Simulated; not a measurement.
FeBiO3 at a changed volume — ⁵⁷Fe Mössbauer parameters

Cell: a measured structure from the Crystallography Open Database (COD), relaxed with PBE at fixed cell and then changed (volume scaled by 1.02, ions relaxed).

Space group R3c:H (No. 161); a = 5.6139, c = 13.9442 Å, γ = 120.00°.

```
site  Wyckoff  site symmetry       x       y       z
  Fe       6a             3.  0.6667  0.3333  0.3051
  Bi       6a             3.  0.0000  0.0000  0.1957
   O      18b              1  0.0161  0.4350  0.2429
```

One atom of each set is listed; the run and its k-mesh use a cell of 10 atoms with edges of 5.61, 5.61, 5.67 Å.

All values are calculated (DFT, PBE, plane waves and PAW, scalar-relativistic, collinear spin, 420 eV cutoff, Γ-centred 7×8×7 k-points, Fermi–Dirac smearing 0.02 eV), not measured. Start moments as typed (μB): 5 on each Fe, none on the rest. The program fits them to the shells of the files, so those used differ somewhat.

Isomer shifts (against α-Fe) follow from the electron density at the nucleus, δ = α(ρ − ρ₀), with α = -0.366 mm s⁻¹ a₀³ and ρ₀ = 14904.00 a₀⁻³ from a line fitted to 10 measured compounds at this level of theory (rms miss 0.11 mm/s). ΔE_Q = ½eQV_zz(1 + η²/3)^½ with Q = 0.160 b for the 14.4 keV state. B_c is the Fermi-contact field along the atom's own moment; orbital and dipolar fields are not included.

(1) Where do the absorption lines lie when the magnetic splitting is averaged out (above the ordering temperature, with the gradients of this state)?

(2) And the six lines of Fe from the contact field alone, leaving the quadrupole term aside?

Results:

(1) Fe (2 atoms a cell): δ = 0.58, |ΔE_Q| = 0.48 mm/s, a doublet at 0.34 and 0.82 mm/s.

(2) With |B_c| = 33.7 T and nuclear moments 0.090604 and -0.15532 μN the lines lie at -4.86, -2.57, -0.28, 1.44, 3.72, 6.01 mm/s, in the ratio 3:2:1:1:2:3 for a powder. High-spin Fe(III) in oxides shows about 50 T, so a measured sextet would be far wider.

The moments were started parallel, and the run ended with some of them reversed. With these PAW files V_zz is typically within 2 to 3 % of all-electron values, but misses above 10 % occur on Fe. The magnetic order is the one that the run reached from its start moments, not necessarily the measured one. Semilocal functionals underestimate the core's spin polarisation, so contact fields of ionic iron come out too small in magnitude.

The relaxation (5 steps) took 5.8 min of wall time (22 min of CPU time) and 3.3 GiB at its peak, on 4 threads of Intel Xeon Platinum 8488C (Sapphire Rapids) (x86_64; 8 cores open to the job, memory cap 8.0 GiB, no GPU), a shared host with a load of 0.6 a core.
